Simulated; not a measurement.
Level of theory: DFT PBE, scalar-relativistic, plane waves, PAW. Settings: cutoff 420 eV, Γ-centred meshes spaced at most about 0.3 Å⁻¹, and about 0.25 Å⁻¹ or finer for metals (2π included), Gaussian smearing. No spin polarisation.

All energies are static (0 K, no zero-point motion).

Problem. Which of these relaxed structures of Be3Cd2S is the lowest in energy?
A.

```
CELL_PARAMETERS angstrom
5.12078 0.00000 0.00000
-2.56039 4.43472 0.00000
0.00000 0.00000 4.27995
ATOMIC_POSITIONS crystal
Be 0.50000 0.00000 0.50000
Be 0.00000 0.50000 0.50000
Be 0.50000 0.50000 0.50000
Cd 0.33333 0.66667 0.00000
Cd 0.66667 0.33333 0.00000
S 0.00000 0.00000 0.00000
```

B.

```
CELL_PARAMETERS angstrom
4.68320 0.00000 0.00000
-2.34160 4.05577 0.00000
0.00000 0.00000 7.75575
ATOMIC_POSITIONS crystal
Be 0.00000 0.00000 0.76011
Be 0.00000 0.00000 0.23989
Be 0.00000 0.00000 0.50000
Cd 0.33333 0.66667 0.50000
Cd 0.66667 0.33333 0.50000
S 0.00000 0.00000 0.00000
```

C.

```
CELL_PARAMETERS angstrom
4.50714 0.00000 0.00000
0.00000 4.50714 0.00000
0.00000 0.00000 5.34447
ATOMIC_POSITIONS crystal
Be 0.00000 0.50000 0.50000
Be 0.50000 0.00000 0.50000
Be 0.00000 0.00000 0.50000
Cd 0.50000 0.50000 0.50000
Cd 0.00000 0.00000 0.00000
S 0.50000 0.50000 0.00000
```

Solution. B. The next of these, A, lies 0.36 eV/atom higher. Forms: B P6/mmm; A P6/mmm; C P4/mmm. Counting Be or Cd atoms around S (for each partner element, those within 1.25 times its shortest distance or 1.15 times the sum of covalent radii, where it is the nearest in units of that sum or under 1.3; a plus sign parts groups by distance over the sum of covalent radii; the shortest distance is added where it exceeds 1.18 times the sum of covalent radii): B has S 2; A has S 6 from 3.0 Å; C has S 2+4. All come from invented guesses. The lowest form computed isn't among them: it has space group P-6m2 (No. 187), 21.0 Å³/atom and lies 167 meV/atom below the best shown. Even the lowest of the cells shown lies +0.35 eV/atom against the elements.

The k mesh leaves some 4 meV/atom of noise in the energy of each metallic cell. Cells relaxed within their symmetry can be saddle points. Some types were kept out of the candidates beforehand, so the set may lack a known form.
